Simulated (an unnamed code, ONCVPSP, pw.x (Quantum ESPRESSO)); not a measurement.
# Equation-of-state test of one ONCV potential (tungsten (W))

ONCVPSP 4.0.1.1 (patched build) input, shortened (lines: element, Z, core and valence counts, functional; n l f; lmax; l rc ep ncon nbas qcut; lloc lpopt rc5 dvloc0; l nproj debl; icmod fcfact rcfact), PBE, scalar-relativistic:

```
  W 74.00   10    4        4      upf
    1    0    2.00
    2    0    2.00
    2    1    6.00
    3    0    2.00
    3    1    6.00
    3    2   10.00
    4    0    2.00
    4    1    6.00
    4    2   10.00
    4    3   14.00
    5    0    2.00
    5    1    6.00
    5    2    4.00
    6    0    2.00
    2
    0    1.75    0.00    3    7    5.20
    1    1.75    0.00    4    7    9.90
    2    2.70    0.00    5   10    6.30
    4    5    1.10    4.00
    0    2    3.60
    1    2    4.00
    2    2    1.70
    0    0.00    0.00
```

Atomic tests: cutoffs needed: 28 Ha and 34 Ha (the cutoffs (Ha) at which the residual kinetic energy of the hardest occupied pseudo-wave falls to 1 and 0.1 mHa per electron); ghost test: no bound ghost flagged; GHOST(+) flagged for s at 88.7 eV; largest excitation error: -645 meV (all-electron minus pseudo) for 5s1 5p6 5d4 6s2, out of 4 test configurations.

Crystal test: fcc W in pw.x 7.5, no spin, 14³ k-points, Fermi–Dirac smearing 0.01 Ry, cutoffs 80/320 Ry. The reference is all-electron LAPW (unnamed code) with the same functional, mesh and smearing; V0 and B0 come from Birch–Murnaghan fits to the pressures at five volumes. Errors are pseudo minus all-electron; Δ is the rms difference of the E(V) curves that follow from these fits, minima aligned, over ±6 % about the mean V0. Mesh and smearing are coarse, so the numbers serve the comparison and aren't converged zero-temperature values; the lattice is a test structure that the element need not adopt.

All-electron: a0 = 4.039 Å (V0 = 16.47 Å³/atom), B0 = 280.9 GPa.

How far does the potential miss the all-electron equation of state?

mean pressure error (GPa): -3.09; a0 (Å): 4.024; a0 error (%): -0.37; B0 error (%): +0.2; Δ (meV/atom): 11.2.

```json
{"V (Å³/atom)": "15.654", "P all-electron (GPa)": "15.90", "P pseudo (GPa)": "12.19"}
{"V (Å³/atom)": "16.066", "P all-electron (GPa)": "7.42", "P pseudo (GPa)": "4.06"}
{"V (Å³/atom)": "16.478", "P all-electron (GPa)": "-0.06", "P pseudo (GPa)": "-3.11"}
{"V (Å³/atom)": "16.890", "P all-electron (GPa)": "-6.66", "P pseudo (GPa)": "-9.43"}
{"V (Å³/atom)": "17.302", "P all-electron (GPa)": "-12.47", "P pseudo (GPa)": "-15.00"}
```

At the middle volume, how do free energy and pressure move when the wave cutoff is lowered (ecutrho kept at four times it)?

```
cutoff (Ry)  shift of F (meV/atom)  shift of P (GPa)
         36                +2043.4            -47.42
         48                 +478.9            -20.50
         64                  +36.1             -2.62
```

The run at the middle volume (104 k-points, 7 iterations) took about 18 s on one core of a shared host (Neoverse-V1, 32 threads, 247 GiB, load 13).
